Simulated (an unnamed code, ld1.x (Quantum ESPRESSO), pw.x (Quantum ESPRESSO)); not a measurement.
# Equation-of-state test of one TM potential (boron)

B (Z = 5), norm-conserving Troullier–Martins (Kleinman–Bylander form), made with ld1.x (Quantum ESPRESSO) 7.5 (PBE, scalar-relativistic). Core [He], reference 2s2 2p1. Waves: 2p (bound): rc 2.60 bohr; 3d channel at 0.05 Ry: rc 2.75 bohr; 2s (bound): rc 1.45 bohr. Local part: the s channel. Core correction: Bessel-smoothed model core inside 1.50 bohr.

Atomic tests: cutoffs needed: 21 Ry and 50 Ry (the cutoffs (Ry, on a coarse ladder) from which the occupation-weighted sum of valence levels, in a spherical-Bessel basis at the reference potential, stays within 10 and 1 mRy of its value at 400 Ry); ghost test: no extra level below or beside the all-electron valence levels (p, d, s, f tested) (spherical-Bessel basis up to 400 Ry, 20 bohr box); largest excitation error: +179 meV (all-electron minus pseudo) for 2s1 2p0, out of 7 test configurations.

Crystal test: bcc B in pw.x 7.5, no spin, 18³ k-points, Fermi–Dirac smearing 0.01 Ry, cutoffs 60/240 Ry. The reference is all-electron LAPW (unnamed code) with the same functional, mesh and smearing; V0 and B0 come from Birch–Murnaghan fits to the pressures at five volumes. Errors are pseudo minus all-electron; Δ is the rms difference of the E(V) curves that follow from these fits, minima aligned, over ±6 % about the mean V0. Mesh and smearing are coarse, so the numbers serve the comparison and aren't converged zero-temperature values; the lattice is a test structure that the element need not adopt.

| V (Å³/atom) | P all-electron (GPa) | P pseudo (GPa) |
| --- | --- | --- |
| 5.869 | 11.78 | 2.14 |
| 6.024 | 4.93 | -3.62 |
| 6.178 | -1.02 | -8.66 |
| 6.332 | -6.17 | -13.01 |
| 6.487 | -10.61 | -16.74 |

All-electron: a0 = 2.308 Å (V0 = 6.15 Å³/atom), B0 = 225.7 GPa.

Pseudopotential: mean pressure error (GPa): -7.76; a0 (Å): 2.280; a0 error (%): -1.24; B0 error (%): +0.5; Δ (meV/atom): 11.3. The largest radius (2.75 bohr) exceeds half the bond length (1.89 bohr), so the spheres overlap, which is one possible source of error among others. This is a poor potential for the solid.

Q: At the middle volume, how do free energy and pressure move when the wave cutoff is lowered (ecutrho kept at four times it)?

A:

```tsv
cutoff (Ry)	shift of F (meV/atom)	shift of P (GPa)
27	+22.2	-0.29
36	+17.9	-0.07
48	+7.5	-0.45
```

The 8 pw.x runs together took about 20 s on one core of a shared server CPU.
